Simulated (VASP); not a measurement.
The system is Si2Sb2Te.

```
Si Sb Te
1.0
     4.10649    0.00000    0.00000
    -2.05325    3.55633    0.00000
     0.00000    0.00000    7.13792
Si Sb Te
2 2 1
Direct
  0.66667 0.33333 0.13796
  0.33333 0.66667 0.86204
  0.66667 0.33333 0.76156
  0.33333 0.66667 0.23844
  0.00000 0.00000 0.50000
```

The cell was built by a generator and needn't be a form met in nature.

- Program: VASP 6.6.1
- Task: relaxation of cell and atoms
- Functional: PBE
- Potentials or basis: VASP PAW PBE potentials, release 64 (Si, Sb, Te)
- Cutoff: 520 eV
- k mesh: 4 × 4 × 2
- Occupations: gaussian, width 0.15 eV
- Spin: no spin polarisation

At the start: pressure 26.6 GPa; volume 20.85 Å³/atom.

Q: How do energy, volume and symmetry change on relaxing?

A: Over 18 steps the energy falls by 574.6 meV/atom and the volume is 25.22 Å³/atom (+21.0 %); space group P-3m1 (No. 164, to 0.05 Å).

Step by step:
| step | energy change (eV) | largest force (eV/Å) | pressure (GPa) | volume (Å³) |
| --- | --- | --- | --- | --- |
| 1 | 0.0000 | 1.2149 | 26.60 | 104.24 |
| 2 | -1.5746 | 0.5331 | -6.53 | 165.67 |
| 3 | -2.2390 | 0.8177 | -0.18 | 137.72 |
| 4 | -2.2385 | 0.8081 | -0.46 | 138.46 |
| 5 | -2.3071 | 0.7344 | -0.59 | 138.24 |
| 6 | -2.4923 | 0.5453 | -0.72 | 137.54 |
| 7 | -2.6734 | 0.4511 | -0.75 | 135.85 |
| 8 | -2.6855 | 0.5852 | -0.67 | 135.41 |
| 9 | -2.7809 | 0.3596 | -0.24 | 131.24 |
| 10 | -2.7930 | 0.3338 | 0.02 | 129.71 |
| 11 | -2.8179 | 0.4154 | 0.55 | 126.62 |
| 12 | -2.7878 | 0.2850 | 2.86 | 120.27 |
| 13 | -2.8373 | 0.3923 | 1.02 | 124.68 |
| 14 | -2.8327 | 0.3158 | 1.73 | 122.50 |
| 15 | -2.8397 | 0.3577 | 1.35 | 123.72 |
| 16 | -2.8288 | 0.1164 | -1.80 | 129.58 |
| 17 | -2.8603 | 0.2201 | -0.23 | 126.27 |
| 18 | -2.8731 | 0.0782 | 0.01 | 126.11 |

Final structure:
```
CELL_PARAMETERS angstrom
3.99782 0.00000 0.00000
-1.99891 3.46221 0.00000
0.00000 0.00000 9.11123
ATOMIC_POSITIONS crystal
Si 0.66667 0.33333 0.06587
Si 0.33333 0.66667 0.93413
Sb 0.66667 0.33333 0.73410
Sb 0.33333 0.66667 0.26590
Te 0.00000 0.00000 0.50000
```

Caveat: the k mesh is coarse (spacing up to 0.44 Å⁻¹), so the values aren't converged; the volume moved by over 15 % at a fixed basis, so the end points are rough.

Cost: the PBE cell relaxation behind this (5 atoms in its input) took 34 s on 2 MPI ranks of Intel Xeon 6975P-C (Granite Rapids). Command: `mpirun -np 2 vasp_std > vasp.out`. The host was shared, so the time is rough.
